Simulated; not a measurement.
Level of theory: DFT PBE, scalar-relativistic, plane waves, PAW. All cells share a 420 eV cutoff and Γ-centred k meshes spaced at most about 0.3 Å⁻¹ (about 0.25 or finer for metals, 2π included). No spin polarisation.

All energies are static (0 K, no zero-point motion).

Two relaxed structures of Ti2As2Se:

A.

```
Ti As Se
1.0
     3.58118    0.00000    0.00000
    -1.79059    3.10139    0.00000
     0.00000    0.00000    9.29196
Ti As Se
2 2 1
Cartesian
  1.7906 1.0338 5.8358
  0.0000 2.0676 9.0453
  0.0000 0.0000 7.4574
  1.7906 1.0338 1.2343
  0.0000 0.0000 4.3032
```

B.

```
Ti As Se
1.0
     7.08156    0.00000    0.00000
     0.00000    7.08156    0.00000
     0.00000    0.00000    3.46063
Ti As Se
4 4 2
Cartesian
  1.1092 4.6500 0.0000
  4.6500 5.9724 0.0000
  5.9724 2.4316 0.0000
  2.4316 1.1092 0.0000
  2.5791 6.1199 1.7303
  6.1199 4.5024 1.7303
  0.9616 2.5791 1.7303
  4.5024 0.9616 1.7303
  3.5408 3.5408 0.0000
  0.0000 0.0000 0.0000
```

**Question.** Which would you expect to be lower, and how large is the difference?

**Answer.** B is lower, by 50 meV/atom. A has space group P3m1 (No. 156), 20.6 Å³/atom and no gap on its mesh; B has space group P4/mbm (No. 127), 17.4 Å³/atom and no gap. Counting As or Se atoms around Ti (for each partner element, those within 1.25 times its shortest distance or 1.15 times the sum of covalent radii, where it is the nearest in units of that sum or under 1.3), A has Ti 6 and B has Ti 8. In A, Ti on its first site has 3 Se at 2.57 Å and 3 As at 2.63 Å; around As on its first site lie 6 Ti at 2.61–2.63 Å; Se has 3 Ti at 2.57 Å; 2 more sites not described. In B, around Ti lie 2 Se at 2.67 Å and 6 As at 2.70 Å; As has 6 Ti at 2.70 Å, 1 As at 2.72 Å and 4 Se at 3.25 Å; Se has 4 Ti at 2.67 Å, 8 As at 3.25 Å and 2 Se at 3.46 Å. Both come from invented guesses.

No dispersion correction is applied, so the spacing and binding between layers, chains or molecules are poorly described (P3m1), and this can change margins and order among such cells. Cells relaxed within their symmetry can be saddle points.
